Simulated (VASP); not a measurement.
# A VASP 6.6.1 single-point calculation on GeSe

INCAR

```
ISIF = 2
NSW = 0
GGA = PE
LASPH = .TRUE.
NELM = 100
PREC = Accurate
ENCUT = 520
LREAL = .FALSE.
LCHARG = .FALSE.
IBRION = -1
ISMEAR = 1
SIGMA = 0.5
NBANDS = 17
LWAVE = .FALSE.
EDIFF = 1E-6
```

KPOINTS

```
KPOINTS created by Atomic Simulation Environment
0
Gamma
8 8 8
0 0 0
```

POSCAR

```
Ge Se
 1.0000000000000000
    -0.0000000000000000    2.8108905654226368    2.8108905654226368
     2.8108905654226368    0.0000000000000000    2.8108905654226368
     2.8108905654226368    2.8108905654226368   -0.0000000000000000
 Ge  Se
   1   1
Cartesian
 -0.0000000000000000 -0.0000000000000000  0.0000000000000000
  2.8108905654226368  2.8108905654226368  2.8108905654226368
```

The recommended PBE PAW datasets give the neutral cell 20 valence electrons.

Command

```
mpirun -np 1 vasp_std
```

OSZICAR

```
N       E                     dE             d eps       ncg     rms          rms(c)
DAV:   1     0.115829312498E+03    0.11583E+03   -0.10142E+04  1087   0.241E+03
DAV:   2     0.534575368070E+01   -0.11048E+03   -0.10656E+03  1066   0.439E+02
DAV:   3    -0.820220964233E+01   -0.13548E+02   -0.13450E+02  1171   0.100E+02
DAV:   4    -0.852465697648E+01   -0.32245E+00   -0.32218E+00  1207   0.155E+01
DAV:   5    -0.852861868493E+01   -0.39617E-02   -0.39614E-02  1218   0.205E+00    0.312E+00
DAV:   6    -0.843261819773E+01    0.96000E-01   -0.24664E-01  1441   0.319E+00    0.188E+00
DAV:   7    -0.843392783666E+01   -0.13096E-02   -0.45405E-02  1126   0.104E+00    0.886E-01
DAV:   8    -0.843585789667E+01   -0.19301E-02   -0.58528E-03  1296   0.883E-01    0.106E-01
DAV:   9    -0.843574916642E+01    0.10873E-03   -0.86213E-04  1386   0.370E-01    0.367E-02
DAV:  10    -0.843578345062E+01   -0.34284E-04   -0.99262E-05  1178   0.677E-02    0.120E-02
DAV:  11    -0.843578496057E+01   -0.15100E-05   -0.22157E-05  1399   0.644E-02    0.237E-03
DAV:  12    -0.843578503006E+01   -0.69487E-07   -0.14636E-06  1054   0.127E-02
   1 F= -.84357850E+01 E0= -.84445891E+01  d E =0.264121E-01
```

From OUTCAR

```
k-points           NKPTS =     29   k-points in BZ     NKDIM =     29   number of bands    NBANDS=     17

   NELECT =      20.0000    total number of electrons

   dimension x,y,z NGX =    30 NGY =   30 NGZ =   30
   dimension x,y,z NGXF=    60 NGYF=   60 NGZF=   60

  energy-cutoff  :      520.00
  volume of cell :       44.42
      direct lattice vectors                 reciprocal lattice vectors
     0.000000000  2.810890565  2.810890565    -0.177879568  0.177879568  0.177879568
     2.810890565  0.000000000  2.810890565     0.177879568 -0.177879568  0.177879568
     2.810890565  2.810890565  0.000000000     0.177879568  0.177879568 -0.177879568

 k-points in reciprocal lattice and weights: KPOINTS created by Atomic Simulation Env
   0.00000000  0.00000000  0.00000000       0.002
   0.12500000  0.00000000  0.00000000       0.016
   0.25000000  0.00000000  0.00000000       0.016
   0.37500000  0.00000000  0.00000000       0.016
   0.50000000  0.00000000  0.00000000       0.008
   0.12500000  0.12500000  0.00000000       0.012
   0.25000000  0.12500000  0.00000000       0.047
   0.37500000  0.12500000  0.00000000       0.047
   ...

 E-fermi :   5.5582

 k-point     1 :       0.0000    0.0000    0.0000
  band No.  band energies     occupation
      1     -19.9370      2.00000
      2     -19.9370      2.00000
      3     -19.9342      2.00000
      4     -19.9342      2.00000
      5     -19.9342      2.00000
      6      -9.6730      2.00000
      7      -0.2782      2.00000
      8       2.9095      2.00000
      9       2.9095      2.00000
     10       2.9095      2.00000
     11       9.2911     -0.00000
     12       9.2911     -0.00000
     13       9.2911     -0.00000
     14      11.2163     -0.00000
     15      11.2163     -0.00000
     16      11.2163     -0.00000
     17      13.5941     -0.00000

 k-point     2 :       0.1250    0.0000    0.0000
  band No.  band energies     occupation
      1     -19.9373      2.00000
      2     -19.9373      2.00000
      3     -19.9341      2.00000
      4     -19.9336      2.00000
      5     -19.9336      2.00000
      6      -9.5193      2.00000
      7      -1.0166      2.00000
      8       2.9192      2.00000
      9       2.9192      2.00000
     10       3.3892      2.00000
     11       8.4945     -0.00000
     12       8.4945     -0.00000
     13       8.5356     -0.00000
     14      11.2292     -0.00000
     15      11.6317     -0.00000
     16      11.6318     -0.00000
     17      14.7690     -0.00000

 k-point     3 :       0.2500    0.0000    0.0000
  band No.  band energies     occupation
      1     -19.9383      2.00000
      2     -19.9383      2.00000
      3     -19.9337      2.00000
      4     -19.9320      2.00000
      5     -19.9320      2.00000
      6      -9.0889      2.00000
      7      -2.4221      2.00000
      8       2.9720      2.00000
      9       2.9720      2.00000
     10       4.1091      2.00033
     11       7.2143     -0.00003
     12       7.2143     -0.00003
     13       7.2628     -0.00002
     14      11.7557     -0.00000
     15      12.7832     -0.00000
     16      12.7832     -0.00000
     17      17.2345      0.00000

 ...

  Total        0.3911274      0.3911274      0.3911274      0.0000000      0.0000000      0.0000000
  in kB       14.1080503     14.1080503     14.1080503      0.0000000      0.0000000      0.0000000
  external PRESSURE =      14.1080503 kB  Pullay stress =       0.0000000 kB

 POSITION                                       TOTAL-FORCE (eV/Angst)
 -----------------------------------------------------------------------------------
      0.00000      0.00000      0.00000         0.000000      0.000000      0.000000
      2.81089      2.81089      2.81089        -0.000000      0.000000     -0.000000
 -----------------------------------------------------------------------------------
    total drift:                               -0.000000      0.000000      0.000000

  FREE ENERGIE OF THE ION-ELECTRON SYSTEM (eV)
  ---------------------------------------------------
  free  energy   TOTEN  =        -8.4357850301 eV

  energy  without entropy=       -8.4621970997  energy(sigma->0) =       -8.44458905
```

It converged. Results: gap between bands v and c on the k mesh 0.13 eV; least direct gap on the k mesh 0.13 eV; pressure 1.4 GPa. Band v is the last that the valence electrons fill when counted band by band, and c is the next.

On sound settings PBE gives a gap of 0.13 eV on its mesh and a pressure of 1.3 GPa for the intended cell.

The run took about 20 s on one core of a shared host (Intel Xeon Platinum 8488C) and held 0.18 GiB at most.
